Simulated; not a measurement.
Cs₂SnBr₆: relaxation

Run with:

```bash
dft run input.yaml --threads 2 --pin off --max-ram 2560MiB --backend cpu --events-out ev --progress --plain --runs-dir out
```

input.yaml:

```yaml
crystal:
  lattice:
    - [0.0, 5.39701, 5.39701]
    - [5.39701, 0.0, 5.39701]
    - [5.39701, 5.39701, 0.0]
  atoms:
    - { symbol: Br, position: [0.74535, 0.25465, 0.25465] }
    - { symbol: Br, position: [0.25465, 0.74535, 0.25465] }
    - { symbol: Br, position: [0.25465, 0.74535, 0.74535] }
    - { symbol: Br, position: [0.74535, 0.25465, 0.74535] }
    - { symbol: Br, position: [0.25465, 0.25465, 0.74535] }
    - { symbol: Br, position: [0.74535, 0.74535, 0.25465] }
    - { symbol: Sn, position: [0.5, 0.5, 0.5] }
    - { symbol: Cs, position: [0.25, 0.25, 0.25] }
    - { symbol: Cs, position: [0.75, 0.75, 0.75] }
  symmetry: { tolerance: 0.0003 }
kpoints:
  mp_grid: { grid: [4, 4, 4], shift: [0, 0, 0] }
magnetization:
  spin_polarized: false
scf:
  occupations: { method: fermi_dirac }
  lower_state_search: "off"
hamiltonian:
  pseudopotentials: { kind: paw }
  xc: pbesol
basis:
  ecutwfc: 420
  fft_grid_basis: typed
relax:
  max_steps: 80
  cell: { p_target: 0.0 }
output:
  forces: true
  stress: true
  eigenvalues: true
  bader: true
  populations: true
  elf: true
  write_potential: true
  volumetric_format: npy
  dos:
    e_range: [-12, 8]
    de: 0.05
    projected: { site_lists: { Br: [Br], Cs: [Cs], Sn: [Sn] } }
  write_density: true
checkpoint:
  read: saved_state
```

Origin of the cell: a known structure type with other elements, at an estimated volume, so it need not be a known compound.

The smearing width isn't typed, so it takes its default of 0.1 eV.

The saved state is a converged single point of the same cell.

Output (shortened):

```
Pseudopotentials: kind: paw
Pseudopotential: Br, paw, valence charge 7, recommended cutoff 420 eV (normal), Br.paw
Pseudopotential: Sn, paw, valence charge 14, recommended cutoff 420 eV (normal), Sn.paw
Pseudopotential: Cs, paw, valence charge 9, recommended cutoff 420 eV (normal), Cs.paw
Functional definition: PBEsol
  exchange = pbesol_x
  correlation = pbesol_c
Crystal: 9 atoms, lattice volume = 314.405 Å³
Basis set: ecut = 420 eV, 6183 PW (Γ), exchange–correlation on 108×108×108 points (8 copies of the dense FFT grid, shifted against one another)
Bands: 46, of which v1, the nominal top of the filled ones, is band 37 counted from 1 (36 counted from 0)
Symmetry: 48 space group operations
Space group: Fm-3m (ITA 225), of the structure as read, at distance tolerance 2.0e-3 Å
k-points: 8 of 64
[… 10 lines left out …]
Initial density: read from a saved state, or passed on in memory by an earlier SCF of this step, an earlier step, the calling program or the single point that the run made first
Functional: x = pbesol(κ = 0.804, μ = 0.123457), c = pbesol(β = 0.046)
SCF iter   1: F=—  HF=-33551.531986 eV  Δρ=1.91e-4  dr2=1.36e-4
SCF iter   2: F=—  HF=-33551.532104 eV  Δρ=1.02e-4  dr2=3.40e-5
SCF iter   3: F=—  HF=-33551.532117 eV  Δρ=2.27e-5  dr2=4.31e-6
SCF iter   4: F=—  HF=-33551.532124 eV  Δρ=7.84e-6  dr2=3.24e-7
SCF iter   5: F=-33551.532125 eV  HF=-33551.532125 eV  Δρ=2.54e-6  dr2=1.80e-8
relax step   1: F+E_penalty+E_count = -33551.532125 eV  Δ(F+E_penalty+E_count) = +0.000e0 eV  max|allowed force component| = 2.181e-1 eV/Å  Δτ_max = 0.0000 Å  P = -0.477 GPa  Ω = 314.405 Å³ […]
relax step   2: F+E_penalty+E_count = -33551.548606 eV  Δ(F+E_penalty+E_count) = -1.648e-2 eV  max|allowed force component| = 4.587e-2 eV/Å  Δτ_max = 0.0338 Å  P = +0.104 GPa  Ω = 315.591 Å³ […]
relax step   3: F+E_penalty+E_count = -33551.549324 eV  Δ(F+E_penalty+E_count) = -7.183e-4 eV  max|allowed force component| = 2.365e-3 eV/Å  Δτ_max = 0.0057 Å  P = -0.004 GPa  Ω = 315.436 Å³ […]
relax step   4: F+E_penalty+E_count = -33551.549440 eV  Δ(F+E_penalty+E_count) = -1.162e-4 eV  max|allowed force component| = 2.419e-3 eV/Å  Δτ_max = 0.0000 Å  P = -0.003 GPa  Ω = 315.436 Å³  stress off target by 3.39e-3 GPa […]
SCF 4 converged in 7 iterations: F = -33551.549440 eV  dr2 = 1.38e-11
basis re-selected at this cell: Δ(F+E_penalty+E_count) = -1.162e-4 eV, ΔP = +0.001 GPa vs the last step (what re-selecting the basis moved, of the pressure what is left beyond the Pulay corre […]
SCF converged after 7 iterations
Free energy (F): -33551.549440 eV
Harris-Foulkes:  -33551.549440 eV  (|F-HF|=0.00e0)
Internal energy: -33551.548963 eV  (E = F + TS)
E sigma→0 (E₀):  -33551.549202 eV
Entropy (-TS):   -0.000478 eV (-0.053 meV/atom)
Fermi energy:    3.663023 eV
--- Per-component energies (eV) ---
  E_band       = -366.085088
  E_kinetic    = 1273.416049
  E_local      = -3555.647470  (includes V_loc(G=0)·N_el)
  E_nonlocal   = 457.653139
  E_hartree    = 1454.003521
  E_xc         = -2292.327235
  E_vxc        = -970.903926  (∫ρ·V_xc dr)
  E_paw        = -27256.154659  (= ΣΔE_a)
  E_vpaw       = -478.609800  (= ΣTr[D̂ρ^β])
  E_aug_tail   = -0.000004  (compensation charges beyond the density's cutoff)
  E_ewald      = -3633.619084
  E_core_change = 1.126782  (= ΣΔE_core)
  E_smearing   = -0.000478  (= −TS)
  Σ components = -33551.549440   (vs F -33551.549440, Δ=0.00e0)
--- Forces (eV/Å), atoms counted from 1 ---
  atom   1  Br     0.002419     0.000000     0.000000
  atom   2  Br     0.000000     0.002419     0.000000
  atom   3  Br    -0.002419    -0.000000    -0.000000
  atom   4  Br    -0.000000    -0.002419    -0.000000
  atom   5  Br    -0.000000     0.000000     0.002419
  atom   6  Br    -0.000000    -0.000000    -0.002419
  atom   7  Sn     0.000000    -0.000000     0.000000
  atom   8  Cs    -0.000000    -0.000000    -0.000000
  atom   9  Cs     0.000000     0.000000     0.000000
  max |Σ_I F_I| component: 9.97e-18 eV/Å
--- Stress (GPa, compression-positive) ---
       -0.003388      -0.000000      -0.000000
       -0.000000      -0.003388       0.000000
       -0.000000      -0.000000      -0.003388
  P = ⅓ Tr σ = -0.0034 GPa (-0.034 kbar)
--- Relaxed structure (3 steps of the walk, 3 accepted, 1 SCFs on fresh bases) ---
  F+E_penalty+E_count = -33551.549440 eV   max|allowed force component| = 2.419e-3 eV/Å   (the final SCF, on the basis selected at the relaxed cell)
  cell:  # Å, volume = 315.4357 Å³
    - [0.0, 5.402900, 5.402900]
    - [5.402900, 0.0, 5.402900]
    - [5.402900, 5.402900, 0.0]
  atoms:
    - { symbol: Br, position: [0.742750, 0.257250, 0.257250] }
    - { symbol: Br, position: [0.257250, 0.742750, 0.257250] }
    - { symbol: Br, position: [0.257250, 0.742750, 0.742750] }
    - { symbol: Br, position: [0.742750, 0.257250, 0.742750] }
    - { symbol: Br, position: [0.257250, 0.257250, 0.742750] }
    - { symbol: Br, position: [0.742750, 0.742750, 0.257250] }
    - { symbol: Sn, position: [0.5, 0.5, 0.5] }
    - { symbol: Cs, position: [0.25, 0.25, 0.25] }
    - { symbol: Cs, position: [0.750000, 0.750000, 0.750000] }
--- Löwdin populations: 9 sites ---
  site symbol       q [e]
     0     Br      7.3085
     1     Br      7.3085
     2     Br      7.3085
     3     Br      7.3085
     4     Br      7.3085
     5     Br      7.3085
     6     Sn     13.2451
     7     Cs      8.2904
     8     Cs      8.2904
  spilling = 0.004366 (of n_electrons = 74.000000)
--- Bader charges: 9 sites ---
  site symbol  charge [e]  shift [e]
     0     Br     -0.5482     0.0003
     1     Br     -0.5482     0.0003
     2     Br     -0.5482     0.0003
     3     Br     -0.5482     0.0003
     4     Br     -0.5482     0.0003
     5     Br     -0.5482     0.0003
     6     Sn      1.6124     0.0015
     7     Cs      0.8385     0.0000
     8     Cs      0.8385     0.0000
  estimated error of the sums over rays = 4.5e-4 e
```

The starting structure.

Space group Fm-3m (No. 225); the run's cell has a = 7.633 Å, b = 7.633 Å, c = 7.633 Å, α = 60.00°, β = 60.00°, γ = 60.00°. Shortest distances: Br–Sn 2.65 Å.

The relaxed structure.

Space group Fm-3m (No. 225); the run's cell has a = 7.641 Å, b = 7.641 Å, c = 7.641 Å, α = 60.00°, β = 60.00°, γ = 60.00°. Shortest distances: Br–Sn 2.62 Å.

```yaml
Free_energy_lowered_by: 1.9 meV/atom
Volume_change: 0.33 %
Final_pressure: 0.00 GPa
Relaxation_steps_listed: 4
Formation_energy_elements_under_the_same_functional_gases_as_molecules_uncorrected: -1.260 eV/atom
Gap_on_the_mesh: 1.27 eV
```

Caveats: the relaxation held the start's symmetry, so the end may be a saddle point.

Time: 48 s on 2 threads of Arm Neoverse V1 (shared host), peak memory 0.66 GiB, from a saved density.
